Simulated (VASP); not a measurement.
# PbO: relaxation of the cell

PbO, P4/nmm (no. 129), 4 atoms in the cell. PBE; PAW potentials Pb_d, O (PBE set).

What the run is for: cell; Relaxation passes: 3.

## Input

INCAR.step1:
```
GGA      = PE             # functional
ISMEAR   = 0              # smearing method
SIGMA    = 0.03           # smearing width, eV
LWAVE    = False          # write WAVECAR
LCHARG   = False          # write CHGCAR
NSW      = 80             # ionic steps
PREC     = Accurate       # precision mode
LASPH    = True           # aspherical terms in the spheres
LREAL    = False          # projectors in reciprocal space
ALGO     = Normal         # electronic algorithm
EDIFF    = 1E-7           # SCF threshold, eV
NELM     = 120            # most SCF steps
GGA_COMPAT= False        
IBRION   = 2              # ionic algorithm
ISIF     = 3              # what is computed and relaxed
EDIFFG   = -0.002         # ionic threshold
NELMIN   = 4            
ENCUT    = 840            # plane-wave cutoff, eV
EFERMI   = MIDGAP       
KPAR     = 4            
POTIM    = 0.5            # step
```

INCAR.step4, as INCAR.step1 but for:
```
- NSW = 80
- IBRION = 2
- ISIF = 3
- EDIFFG = -0.002
- NELMIN = 4
- POTIM = 0.5
+ ISIF = 2
```

KPOINTS:
```
Automatic mesh
0
Gamma
  7 7 6
  0 0 0
```

POSCAR.step1:
```
PbO
1.0
    3.9900000000      0.0000000000      0.0000000000
    0.0000000000      3.9900000000      0.0000000000
    0.0000000000      0.0000000000      5.0100000000
Pb O
2 2
Direct
    0.5000000000      0.0000000000      0.7600000000
    0.0000000000      0.5000000000      0.2400000000
    0.5000000000      0.5000000000      0.0000000000
    0.0000000000      0.0000000000      0.0000000000
```

Commands (each step's output is kept before the next begins):
```
cat potpaw_PBE.64/Pb_d/POTCAR potpaw_PBE.64/O/POTCAR > POTCAR
cp INCAR.step1 INCAR
cp POSCAR.step1 POSCAR
mpirun -np 4 vasp_std > vasp.out
cp CONTCAR POSCAR
mpirun -np 4 vasp_std > vasp.out
cp CONTCAR POSCAR
mpirun -np 4 vasp_std > vasp.out
cp CONTCAR POSCAR
cp INCAR.step4 INCAR
mpirun -np 4 vasp_std > vasp.out
```

## Result

- Volume (A^3): 92.152
- Pressure left (GPa): 0.00
- Ionic steps: 45
- SCF steps in all: 383

Ionic steps, the passes one after another, each with its plane waves set up anew:

| Step | Energy (eV) | Largest force (eV/A) | Volume (A^3/atom) | Pressure (GPa) | SCF steps |
|---|---|---|---|---|---|
| 1 | -21.44886 | 0.0221 | 19.9399 | 3.12 | 17 |
| 2 | -21.47175 | 0.6383 | 21.0829 | -1.35 | 12 |
| 3 | -21.47841 | 0.4344 | 20.7012 | -0.01 | 12 |
| 4 | -21.49199 | 0.2551 | 20.9246 | 0.06 | 9 |
| 5 | -21.49859 | 0.0144 | 21.2469 | 0.16 | 9 |
| 6 | -21.50281 | 0.0240 | 21.3988 | 0.05 | 9 |
| 7 | -21.51236 | 0.0503 | 21.8532 | -0.23 | 11 |
| 8 | -21.52042 | 0.0922 | 22.7552 | -0.58 | 12 |
| 9 | -21.52094 | 0.1479 | 22.6279 | 0.60 | 10 |
| 10 | -21.52228 | 0.0366 | 22.6863 | 0.05 | 8 |
| 36 | -21.52854 | 0.0268 | 22.9632 | 0.08 | 7 |
| 37 | -21.52856 | 0.0242 | 22.9795 | 0.06 | 7 |
| 38 | -21.52858 | 0.0192 | 23.0121 | 0.02 | 7 |
| 39 | -21.52861 | 0.0090 | 23.0773 | -0.04 | 8 |
| 40 | -21.52860 | 0.0143 | 23.0416 | 0.00 | 8 |
| 41 | -21.52861 | 0.0120 | 23.0578 | -0.01 | 7 |
| 42 | -21.52862 | 0.0103 | 23.0558 | -0.01 | 4 |
| 43 | -21.52864 | 0.0065 | 23.0499 | -0.02 | 6 |
| 44 | -21.52866 | 0.0015 | 23.0380 | -0.01 | 6 |
| 45 | -21.52889 | 0.0013 | 23.0380 | -0.00 | 18 |

The volume after each pass is 22.7906, 23.0380, 23.0380 A^3/atom.

VASP 6.6.1 took 625 s on 4 cores (Intel Xeon 6975P-C (Granite Rapids)), a shared host.
